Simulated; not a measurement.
Computed properties of AlP (h-MgO type)

All numbers come from a PAW code. (Calculated; spin-unpolarised; the phase may be known or hypothetical.)

AlP in the h-MgO structure, relaxed with r2SCAN. Space group P6_3/mmc (No. 194), hexagonal; conventional cell a = 4.049 Å, c = 5.530 Å, 19.63 Å³ an atom. Around Al lie 5 P at 2.34–2.77 Å; around P lie 5 Al at 2.34–2.77 Å.

```
CELL_PARAMETERS angstrom
4.04878 0.00000 0.00000
-2.02439 3.50635 0.00000
0.00000 0.00000 5.53003
ATOMIC_POSITIONS crystal
Al 0.33333 0.66667 0.25000
Al 0.66667 0.33333 0.75000
P 0.66667 0.33333 0.25000
P 0.33333 0.66667 0.75000
```

Relaxed lattice by functional, symmetry kept:

| functional | k mesh | a (Å) | c (Å) | volume (Å³/atom) |
| --- | --- | --- | --- | --- |
| PBE | 12×12×6 | 4.086 | 5.502 | 19.89 |
| r2SCAN | 6×6×4 | 4.049 | 5.530 | 19.63 |
| PBEsol | 6×6×4 | 4.065 | 5.434 | 19.44 |
| LDA | 6×6×4 | 4.037 | 5.405 | 19.07 |
| HSE06 | 6×6×4 | 4.048 | 5.526 | 19.60 |

On this one geometry the levels give:

| level | k mesh | gap (eV) | kind | edges | least direct gap (eV) | rough cost |
| --- | --- | --- | --- | --- | --- | --- |
| LDA | 12×12×6 | none (overlap 0.56) | – | – | – | 12 core-seconds |
| PBE | 12×12×6 | none (overlap 0.53) | – | – | – | 17 core-seconds |
| r2SCAN | 12×12×6 | none (overlap 0.44) | – | – | – | 29 core-seconds |
| HSE06 | 6×6×4 | none (overlap 0.25) | – | – | – | 6 core-minutes |

All runs use a smearing of 0.02 eV.
Wave cutoffs: 420 eV, 500 eV (r2SCAN).
Points off the special ones are mesh points or PBE's searched band edges, reused at the other levels. Set aside, since their points miss a band edge that the other levels read or their mesh is too coarse: PBE0.
Costs come from shared machines and give only the order; PBE's includes the band path.

With HSE06 the bands overlap by 0.25 eV (counted from 1, band 8 peaks at K–Γ (0.80 of the way from K) and band 9 bottoms out at Γ–A (0.40 of the way from Γ)): no gap. (Only one starting filling was tried, which a hybrid may keep.)

No level opens a gap.

Overlapping bands make a metal at that level, for which these meshes are coarse; small forces, stresses and energy differences are uncertain.

The meshes of the hybrids are coarse, so their gaps aren't converged to the digits shown.
